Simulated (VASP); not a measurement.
# CaO: convergence, deformation potentials

CaO, Fm-3m (no. 225), 2 atoms in the cell. PBE, strained cells; PAW potentials Ca_sv, O (PBE set). VASP 6.6.1.

Wanted: gap against ln V within 0.1 eV.

The series start from Relative volume step: 0.02; Cutoff (eV): 500; k-point spacing (1/Å): 0.3. Each series keeps the choices made before it, and each single choice may use up half of a tolerance. Times cover all steps of a run.

## Relative volume step

| Relative volume step | Gap against ln V (eV) | Time (s) |
|---|---|---|
| 0.06 | 0.21 | 33 |
| 0.02 | 0.19 | 34 |
| 0.01 (reference) | 0.19 | 34 |

## Cutoff (eV)

| Cutoff (eV) | Gap against ln V (eV) | Time (s) |
|---|---|---|
| 300 | -0.54 | 23 |
| 500 | 0.21 | 33 |
| 640 (reference) | 0.21 | 38 |

## k-point spacing (1/Å)

| k-point spacing (1/Å) | Gap against ln V (eV) | Time (s) |
|---|---|---|
| 0.7 | 0.22 | 23 |
| 0.3 | 0.21 | 33 |
| 0.2 (reference) | 0.21 | 54 |

## Question

The rows run from the loosest to the tightest. For each series: choose the loosest value from which every tighter one stays within half of the tolerance.

## Answer

- Relative volume step: 0.06
- Cutoff (eV): 500
- k-point spacing (1/Å): 0.7

## All choices together

| Input | Gap against ln V (eV) | Time (s) |
|---|---|---|
| quick settings (naive) | -1.46 | 15 |
| chosen settings | 0.22 | 23 |
| reference settings throughout | 0.23 | 59 |

The tolerance is met.

## The input

INCAR.step1:
```
SYSTEM = CaO
ALGO = Normal
EDIFF = 1E-7
EDIFFG = -0.005
ENCUT = 600
IBRION = 2
ISIF = 3
ISMEAR = 0
KPAR = 4
LASPH = .True.
LCHARG = .False.
LREAL = .False.
LWAVE = .False.
NELM = 100
NSW = 30
PREC = Accurate
SIGMA = 0.05
```

INCAR.step2:
```
SYSTEM = CaO
ALGO = Normal
EDIFF = 1E-6
ENCUT = 500
ISMEAR = 0
KPAR = 4
LASPH = .True.
LCHARG = .False.
LREAL = .False.
LWAVE = .False.
NELM = 100
PREC = Accurate
SIGMA = 0.05
```

INCAR.step7, as INCAR.step2 but for:
```
+ EDIFFG = -0.005
+ IBRION = 2
+ NSW = 15
```

KPOINTS.step1:
```
k-points
0
Gamma
  8 8 8
```

KPOINTS.step2:
```
Automatic mesh
0
Gamma
  4 4 4
  0 0 0
```

POSCAR.step1:
```
CaO
1.0
    0.0000000000      2.4035557000      2.4035557000
    2.4035557000      0.0000000000      2.4035557000
    2.4035557000      2.4035557000      0.0000000000
Ca O
1 1
Direct
    0.0000000000      0.0000000000      0.0000000000
    0.5000000000      0.5000000000      0.5000000000
```

POSCAR.step2:
```
CaO
1.0
    0.0000000000      2.4189091448      2.4189091448
    2.4189091448      0.0000000000      2.4189091448
    2.4189091448      2.4189091448      0.0000000000
Ca O
1 1
Direct
    0.0000000000      0.0000000000      0.0000000000
    0.5000000000      0.5000000000      0.5000000000
```

POSCAR.step3:
```
CaO
1.0
    0.0000000000      2.4663507804      2.4663507804
    2.4663507804      0.0000000000      2.4663507804
    2.4663507804      2.4663507804      0.0000000000
Ca O
1 1
Direct
    0.0000000000      0.0000000000      0.0000000000
    0.5000000000      0.5000000000      0.5000000000
```

POSCAR.step4:
```
CaO
1.0
    0.0000000000      2.3695297965      2.3695297965
    2.3695297965      0.0000000000      2.3695297965
    2.3695297965      2.3695297965      0.0000000000
Ca O
1 1
Direct
    0.0000000000      0.0000000000      0.0000000000
    0.5000000000      0.5000000000      0.5000000000
```

POSCAR.step5:
```
CaO
1.0
    0.0000000000      2.3826255077      2.4914764192
    2.3826255077      0.0000000000      2.4914764192
    2.3826255077      2.3826255077      0.0000000000
Ca O
1 1
Direct
    0.0000000000      0.0000000000      0.0000000000
    0.5000000000      0.5000000000      0.5000000000
```

POSCAR.step6:
```
CaO
1.0
    0.0000000000      2.4551927820      2.3463418705
    2.4551927820      0.0000000000      2.3463418705
    2.4551927820      2.4551927820      0.0000000000
Ca O
1 1
Direct
    0.0000000000      0.0000000000      0.0000000000
    0.5000000000      0.5000000000      0.5000000000
```

POSCAR.step7:
```
CaO
1.0
    0.0725672743      2.4551927820      2.4551927820
    2.4551927820      0.0725672743      2.4551927820
    2.4551927820      2.4551927820      0.0725672743
Ca O
1 1
Direct
    0.0000000000      0.0000000000      0.0000000000
    0.5000000000      0.5000000000      0.5000000000
```

POSCAR.step8:
```
CaO
1.0
   -0.0725672743      2.3826255077      2.3826255077
    2.3826255077     -0.0725672743      2.3826255077
    2.3826255077      2.3826255077     -0.0725672743
Ca O
1 1
Direct
    0.0000000000      0.0000000000      0.0000000000
    0.5000000000      0.5000000000      0.5000000000
```

Commands (each step's output is kept before the next begins):
```
cat potpaw_PBE.64/Ca_sv/POTCAR potpaw_PBE.64/O/POTCAR > POTCAR
cp INCAR.step1 INCAR
cp KPOINTS.step1 KPOINTS
cp POSCAR.step1 POSCAR
mpirun -np 4 vasp_std > vasp.out
rm WAVECAR CHG
cp INCAR.step2 INCAR
cp KPOINTS.step2 KPOINTS
cp POSCAR.step2 POSCAR
mpirun -np 4 vasp_std > vasp.out
rm WAVECAR CHG
cp POSCAR.step3 POSCAR
mpirun -np 4 vasp_std > vasp.out
rm WAVECAR CHG
cp POSCAR.step4 POSCAR
mpirun -np 4 vasp_std > vasp.out
rm WAVECAR CHG
cp POSCAR.step5 POSCAR
mpirun -np 4 vasp_std > vasp.out
rm WAVECAR CHG
cp POSCAR.step6 POSCAR
mpirun -np 4 vasp_std > vasp.out
rm WAVECAR CHG
cp INCAR.step7 INCAR
cp POSCAR.step7 POSCAR
mpirun -np 4 vasp_std > vasp.out
rm WAVECAR CHG
cp POSCAR.step8 POSCAR
mpirun -np 4 vasp_std > vasp.out
```

Limits: b and d are read from the valence top without spin-orbit coupling.

The chosen input took VASP 6.6.1 23 s on 4 cores (Intel Xeon 6975P-C (Granite Rapids)), a shared host.
